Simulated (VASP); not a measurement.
W4C3: relaxation of the atoms with PBE

W4C3, a slab with vacuum:

```xyz
7
Lattice="1.4614 2.5312 0.0000 -2.9228 0.0000 0.0000 0.0000 0.0000 30.1491" Properties=species:S:1:pos:R:3 pbc="T T T"
W     0.0000    0.0000   10.7962
W     0.0000    0.0000   13.6484
W     0.0000    0.0000   16.5007
W     0.0000    0.0000   19.3529
C     0.0000    1.6875   12.2223
C     0.0000    1.6875   15.0745
C     0.0000    1.6875   17.9268
```

The cell was built by a generator and needn't be a form met in nature.

| Item | Value |
| --- | --- |
| Program | VASP 6.6.1 |
| Task | relaxation of the atoms |
| Functional | PBE |
| Potentials or basis | VASP PAW PBE potentials, release 64 (W_sv, C) |
| Cutoff | 520 eV |
| k mesh | 13 × 13 × 1 |
| Occupations | methfessel-paxton, width 0.1 eV |
| Spin | no spin polarisation |
| Dipole correction | yes |
| Atoms held fixed (from 0) | [0] |
| Further INCAR settings | ALGO = Normal; EDIFF = 1e-06; IBRION = 2; EDIFFG = -0.02; NSW = 90 |

* Energy gained by relaxing: 10.4 meV/atom
* Ionic steps: 14
* Band gap on the k mesh: none (metal or under the smearing width)

The path:
| step | energy change (eV) | largest force (eV/Å) | pressure (GPa) |
| --- | --- | --- | --- |
| 1 | 0.0000 | 1.1332 | -3.89 |
| 2 | -0.0486 | 0.6350 | -3.08 |
| 3 | -0.0538 | 0.7440 | -3.30 |
| 4 | -0.0603 | 0.5115 | -3.27 |
| 5 | -0.0603 | 0.5288 | -3.27 |
| 6 | -0.0636 | 0.3478 | -3.26 |
| 7 | -0.0641 | 0.2423 | -3.25 |
| 8 | -0.0668 | 0.1955 | -3.14 |
| 9 | -0.0684 | 0.1896 | -2.97 |
| 10 | -0.0705 | 0.1025 | -2.83 |
| 11 | -0.0711 | 0.1765 | -2.57 |
| 12 | -0.0715 | 0.1033 | -2.68 |
| 13 | -0.0724 | 0.0354 | -2.56 |
| 14 | -0.0725 | 0.0184 | -2.52 |

Final structure:
```
W C
1.0
     1.46139    2.53120    0.00000
    -2.92278    0.00000    0.00000
     0.00000    0.00000   30.14909
W C
4 3
Direct
  0.00000 0.00000 0.35809
  0.00000 0.00000 0.45107
  0.00000 0.00000 0.54575
  0.00000 0.00000 0.63869
  0.66667 0.33333 0.40320
  0.66667 0.33333 0.49843
  0.66667 0.33333 0.59364
```

Levels at points of the mesh, in eV from the Fermi level:
```
           k point  band 30  band 31  band 32  band 33  band 34  band 35  band 36  band 37  band 38  band 39
(0.00, 0.00, 0.00)    -1.10    -0.98    -0.71    -0.71    -0.31    -0.31     0.29     0.40     0.40     1.51
```

Run time: 16 min on 1 thread of Intel(R) Xeon(R) 6975P-C (Granite Rapids) (shared host), peak memory 0.45 GiB.

The run has no spin-orbit coupling, so splittings on W are missing.
